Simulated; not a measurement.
# Property card for HfAl₃N₄

The calculation used DFT PBE, scalar-relativistic, plane waves, PAW.

Settings: cutoff 420 eV, Γ-centred mesh 12×12×4 on the computed 8-atom cell, Gaussian smearing of 0.10 eV; no spin polarisation.

The structure is relaxed at this level of theory with its symmetry kept, and needn't be the ground state of this composition.

```cif
data_structure
_symmetry_space_group_name_H-M 'P-4m2'
_symmetry_Int_Tables_number 115
_cell_length_a 3.2296
_cell_length_b 3.2296
_cell_length_c 9.0431
_cell_angle_alpha 90.000
_cell_angle_beta 90.000
_cell_angle_gamma 90.000
_cell_volume 94.32
loop_
_atom_site_label
_atom_site_type_symbol
_atom_site_symmetry_multiplicity
_atom_site_Wyckoff_symbol
_atom_site_fract_x
_atom_site_fract_y
_atom_site_fract_z
_atom_site_occupancy
Hf1 Hf 1 d 0.00000 0.00000 0.50000 1
Al1 Al 1 a 0.00000 0.00000 0.00000 1
Al2 Al 2 f 0.50000 0.50000 0.23409 1
N1 N 2 g 0.50000 0.00000 0.11677 1
N2 N 2 g 0.00000 0.50000 0.35288 1
```

| Quantity | Value |
| --- | --- |
| Space group | P-4m2 (No. 115) |
| Volume per atom | 11.79 Å³ |
| Formation energy from the elements' standard states (uncorrected) | -1.182 eV/atom |
| Kohn–Sham band gap | none (metal) |
| Density of states at the Fermi level | 2.4 states/eV per cell |
| Orbital (Löwdin) character within 0.5 eV of the Fermi level | Hf 5d 52 %, N 2p 17 %, Al 3p 14 %, unprojected 7 % |
| Bader charge by site (e) | Hf (1 in the cell) 1.92, Al (1 in the cell) 2.41, Al (2 in the cell) 2.39, N (2 in the cell) -2.43, N (2 in the cell) -2.13 |

Spin-orbit coupling is left out, which matters for the bands of heavy elements.

The cell was found from a structure generator's guess, not taken from experiment. Löwdin shares on free-atom orbitals overweight diffuse shells.

Wall time of the runs with 8 atoms in the input, where recorded: PBE cell relaxation, 1.8 min; PBE single point, 4.3 min. They ran on one thread of Intel Xeon Platinum 8259CL (Skylake/Cascade Lake). Launch command: `dft run input.yaml --threads 1 --pin off --max-ram 2560MiB --backend cpu --events-out ev --progress --plain --runs-dir out`. This isn't a like-for-like benchmark. The hosts were shared, so the times are rough. The program was a development build.
